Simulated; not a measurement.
# GdBi in the WC-type structure

Method: PBE+U (U_eff = 6 eV on Gd 4f), scalar-relativistic; collinear spin; PAW, 420 eV, Γ-centred 8×8×4 mesh, 0.05 eV Gaussian smearing. The datasets are the program's generated set soft_2.

```cif
data_structure
_symmetry_space_group_name_H-M 'P 1'
_symmetry_Int_Tables_number 1
_cell_length_a 4.4232
_cell_length_b 4.4232
_cell_length_c 8.0085
_cell_angle_alpha 90.000
_cell_angle_beta 90.000
_cell_angle_gamma 120.000
_cell_volume 135.69
loop_
_atom_site_label
_atom_site_type_symbol
_atom_site_fract_x
_atom_site_fract_y
_atom_site_fract_z
_atom_site_occupancy
Gd1 Gd 0.00000 0.00000 0.00000 1
Bi1 Bi 0.66667 0.33333 0.25000 1
Gd2 Gd 0.00000 0.00000 0.50000 1
Bi2 Bi 0.66667 0.33333 0.75000 1
```

This is a trial structure: such lanthanide and actinide compounds mostly take the rock-salt structure.

Magnetic state: antiferromagnetic, site spin moments Gd 7.18, -7.18 μB.

The cell above was scaled in volume, and shape and atoms were relaxed at each volume within its symmetry. Energies are counted from the cell above.

```json
{"V (Å³/atom)": "32.057", "ΔE (meV/atom)": "16.71", "P from the stress (GPa)": "3.00"}
{"V (Å³/atom)": "32.566", "ΔE (meV/atom)": "8.55", "P from the stress (GPa)": "2.11"}
{"V (Å³/atom)": "33.244", "ΔE (meV/atom)": "2.03", "P from the stress (GPa)": "0.99"}
{"V (Å³/atom)": "33.923", "ΔE (meV/atom)": "0.00", "P from the stress (GPa)": "0.00"}
{"V (Å³/atom)": "34.601", "ΔE (meV/atom)": "2.04", "P from the stress (GPa)": "-0.94"}
{"V (Å³/atom)": "35.280", "ΔE (meV/atom)": "7.69", "P from the stress (GPa)": "-1.73"}
{"V (Å³/atom)": "36.297", "ΔE (meV/atom)": "22.27", "P from the stress (GPa)": "-2.82"}
{"V (Å³/atom)": "37.315", "ΔE (meV/atom)": "43.21", "P from the stress (GPa)": "-3.74"}
```

Task: Do the energies and the pressures agree? Compare −ΔE/ΔV between neighbouring points (1 meV/Å³ = 0.1602 GPa) with the mean of their pressures.

Result: 
```csv
interval (Å³/atom),−ΔE/ΔV (GPa),mean P (GPa)
32.06 to 32.57,2.6,2.6
32.57 to 33.24,1.5,1.5
33.24 to 33.92,0.5,0.5
33.92 to 34.60,-0.5,-0.5
34.60 to 35.28,-1.3,-1.3
35.28 to 36.30,-2.3,-2.3
36.30 to 37.32,-3.3,-3.3
```
They differ by 0.02 GPa at most.

Task: What do the two routes give for V0, B0 and B0′?

Result: A third-order Birch–Murnaghan fit of the energies: V0 = 33.91 Å³/atom, B0 = 48 GPa, B0′ = 4.2. A polynomial of P in ln V, with B = −dP/d ln V at P = 0: V0 = 33.91 Å³/atom, B0 = 48 GPa, B0′ = 4.0.

B0·V0 = 47.9 GPa × 33.91 Å³ = 10.13 eV/atom sets the scale: near the minimum ΔE ≈ ½ B0 V0 x², with x = V/V0 − 1, and a pressure of 0.5 GPa squeezes the volume by about 1 %. At the ends of the curve: x = −5.5 % predicts 15.2 meV/atom and the run gives 16.7; x = +10.0 % predicts 51.0 meV/atom and the run gives 43.2. The curve is steeper than the parabola on the compressed side and flatter on the expanded side: the bulk modulus rises with pressure.

Spin–orbit coupling, which matters for such heavy elements, is left out. The run wasn't fully tested for a lower electronic state. Site moments are of spin, integrated over atomic spheres. The run is a metal.

Run times: 8 of the runs behind this (inputs of 4 atoms) took 42 s to 3.9 min of wall time each (median 64 s), on 2 threads of Arm Neoverse V2. Launch command: `dft run input.yaml --threads 2 --pin off --max-ram 2662MiB --backend cpu --events-out ev --progress --plain --runs-dir out`. The hosts were shared, so the times are rough. The program was a development build.
